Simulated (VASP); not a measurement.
A run of VASP 6.6.1 is set up as follows.

INCAR

```
SYSTEM = H7C3ClO
PREC = Accurate
ENCUT = 400
EDIFF = 1E-6
ISMEAR = 0
SIGMA = 0.01
LREAL = .False.
LASPH = .True.
NELM = 60
ALGO = Normal
ISIF = 2
LWAVE = .False.
LCHARG = .False.
GGA = RP
IVDW = 12
NBANDS = 28
ISYM = 0
```

Contents of KPOINTS:

```
Automatic mesh
0
Gamma
  1 1 1
  0 0 0
```

Contents of POSCAR:

```
H7C3ClO                                 
1.0
   15.1893732381      0.0000000000      0.0000000000
    0.0000000000     15.6893732381      0.0000000000
    0.0000000000      0.0000000000     16.1893732381
  O               C               Cl              H             
     1     3     1     7
Selective dynamics
Direct
     0.5646973735000032    0.6235944533000009    0.5528893091999976   F   F   F
     0.5546889201059428    0.5520309513521071    0.4989911428645130   T   T   T
     0.4740696593488621    0.4980520897367299    0.5204663105589873   T   T   T
     0.4681827147223500    0.4192145129417857    0.4663769727618520   T   T   T
     0.3721814391908759    0.3565574911293110    0.4891907142427473   T   T   T
     0.5120936296865722    0.6587455212833198    0.5482471309599912   T   T   T
     0.6153691892058428    0.5144989022177571    0.5067049120024490   T   T   T
     0.5516403067209841    0.5728775359054341    0.4337011253708735   T   T   T
     0.4139607955162871    0.5366149399245521    0.5125369624175796   T   T   T
     0.4776527003228587    0.4796495727874601    0.5859709211798699   T   T   T
     0.4638912046324695    0.4357186460514103    0.4005996382724356   T   T   T
     0.5250459872258778    0.3771000384460817    0.4756496222789706   T   T   T
```

Potentials or basis: VASP PAW PBE potentials, release 64 (O, C, Cl, H).

The run is started by

```console
$ cat potpaw_PBE.64/O/POTCAR potpaw_PBE.64/C/POTCAR potpaw_PBE.64/Cl/POTCAR potpaw_PBE.64/H/POTCAR > POTCAR
$ mpirun -np 4 vasp_gam > vasp.out
```

Problem. What does it give for the largest force?

Solution. 0.244 eV/Å.

Problem. What does it give for the gap between the frontier levels?

Solution. 5.52 eV.

Forces on the atoms (eV/Å):
```
O    0.033  0.191  0.148
C    0.052 -0.096 -0.146
C   -0.124  0.013  0.109
C    0.091 -0.040 -0.087
Cl  -0.018  0.023  0.032
H    0.009 -0.017 -0.014
H   -0.010 -0.009 -0.010
H   -0.008 -0.025 -0.003
H   -0.001 -0.020 -0.009
H   -0.009 -0.025 -0.030
H   -0.005  0.003  0.011
H   -0.009  0.001 -0.001
```

Caveat: the PAW data sets were made with another functional, which shifts forces and pressure a little. RPBE gaps usually lie below the measured ones, often by a third to a half.

Timing: the RPBE+D3(BJ) single point behind this (12 atoms in its input) took 84 s (wall time) on 4 MPI ranks of Intel Xeon 6975P-C (Granite Rapids). The host was shared with other jobs, which can slow a run.
